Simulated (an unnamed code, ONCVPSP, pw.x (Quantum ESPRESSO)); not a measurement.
## From atom to crystal: ONCV potential for magnesium (Mg)

ONCVPSP 4.0.1 input, shortened (lines: element, Z, core and valence counts, functional; n l f; lmax; l rc ep ncon nbas qcut; lloc lpopt rc5 dvloc0; l nproj debl; icmod fcfact rcfact), LDA (Perdew-Wang 92), scalar-relativistic:

```
  Mg 12.00    3    1  -001012      upf
    1    0    2.00
    2    0    2.00
    2    1    6.00
    3    0    2.00
    2
    0    2.25    0.00    3    7    2.70
    1    2.35    0.46    4    7    3.50
    2    2.25    0.05    5   10    4.90
    4    4    1.85    4.00
    0    2    2.00
    1    2    1.00
    2    2    2.90
    0    0.00    0.00
```

In the p channel the program set the typed energies aside and used 0.050, 1.050 Ha.

Crystal test: bcc Mg in pw.x 7.5, no spin, 13³ k-points, Fermi–Dirac smearing 0.01 Ry, cutoffs 35/140 Ry. The reference is all-electron LAPW (unnamed code) with the same functional, mesh and smearing; V0 and B0 come from Birch–Murnaghan fits to the pressures at five volumes. Errors are pseudo minus all-electron; Δ is the rms difference of the E(V) curves that follow from these fits, minima aligned, over ±6 % about the mean V0. Mesh and smearing are coarse, so the numbers serve the comparison and aren't converged zero-temperature values; the lattice is a test structure that the element need not adopt.

| V (Å³/atom) | P all-electron (GPa) | P pseudo (GPa) |
| --- | --- | --- |
| 20.498 | 2.38 | 1.81 |
| 21.038 | 1.20 | 0.72 |
| 21.577 | 0.17 | -0.23 |
| 22.116 | -0.75 | -1.08 |
| 22.656 | -1.55 | -1.82 |

All-electron: a0 = 3.513 Å (V0 = 21.67 Å³/atom), B0 = 38.2 GPa.

Pseudopotential: mean pressure error (GPa): -0.41; a0 (Å): 3.500; a0 error (%): -0.36; B0 error (%): -3.6; Δ (meV/atom): 2.0. Atomic configuration tests: 1 of 4 tests not solved or not reliable.

At the middle volume, how do free energy and pressure move when the wave cutoff is lowered (ecutrho kept at four times it)?

```
cutoff (Ry)  shift of F (meV/atom)  shift of P (GPa)
         16                   +4.5             -0.03
         21                   +2.9             +0.00
         28                   +0.8             -0.03
```

The run at the middle volume (84 k-points, 6 iterations) took about 3.6 s on one core of a shared host (Intel(R) Xeon(R) 6975P-C, 192 threads, 1512 GiB, load 93).
